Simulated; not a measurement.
ZrC (wurtzite structure)

Method: PBE, scalar-relativistic; no spin polarisation; PAW, 420 eV, Γ-centred 12×12×6 mesh, 0.05 eV Gaussian smearing; PAW files: the program's generated set soft_2.

```
Zr C
1.0
     3.88685    0.00000    0.00000
    -1.94343    3.36611    0.00000
     0.00000    0.00000    4.71809
Zr C
2 2
Direct
  0.66667 0.33333 0.06816
  0.33333 0.66667 0.56816
  0.66667 0.33333 0.55704
  0.33333 0.66667 0.05704
```

This is a trial structure; measured cells of the compound in the Crystallography Open Database are in space group Fm-3m (rock salt).

The geometry was relaxed with PBE and stays fixed; the gap of the first row includes a band path, the others are on their meshes. A negative pressure means that the level wants a smaller cell.

```csv
level,k-mesh,gap (eV),P (GPa),rough cost (core-min)
PBE,12×12×6,metal,0.0,–
PBEsol,12×12×6,metal,-4.4,0.15
PBE with spin–orbit coupling,12×12×6,metal,0.0,1
HSE06,6×6×6,metal,-2.3,1.5
r²SCAN,"12×12×6, 500 eV",metal,-0.1,0.4
```

**Question.** And under LDA (12×12×6): gap, pressure?

**Answer.** Gap zero (metallic), pressure -7.6 GPa; cost about 9 core-seconds.

**Reading the ladder.**

To first order a pressure P at this geometry moves the equilibrium volume by ΔV/V ≈ P/B0, with B0 = 171 GPa from PBE's equation of state: PBEsol −4.37/171.5 = −2.6 %, about 15.0 Å³/atom; LDA −7.63/171.5 = −4.4 %, about 14.7 Å³/atom; HSE06 −2.29/171.5 = −1.3 %, about 15.2 Å³/atom (from 15.43). These are estimates, not relaxations.

The pressures rise from LDA over PBEsol to PBE. The gradient terms favour an uneven density and so weaken the binding; PBEsol's are smaller than PBE's, and LDA has none.

The hybrid's mesh is coarser. The hybrid's pressure is less tightly converged. Pressures are a third of the stress tensor's trace; costs are rough, on shared cores (Arm Neoverse V2).
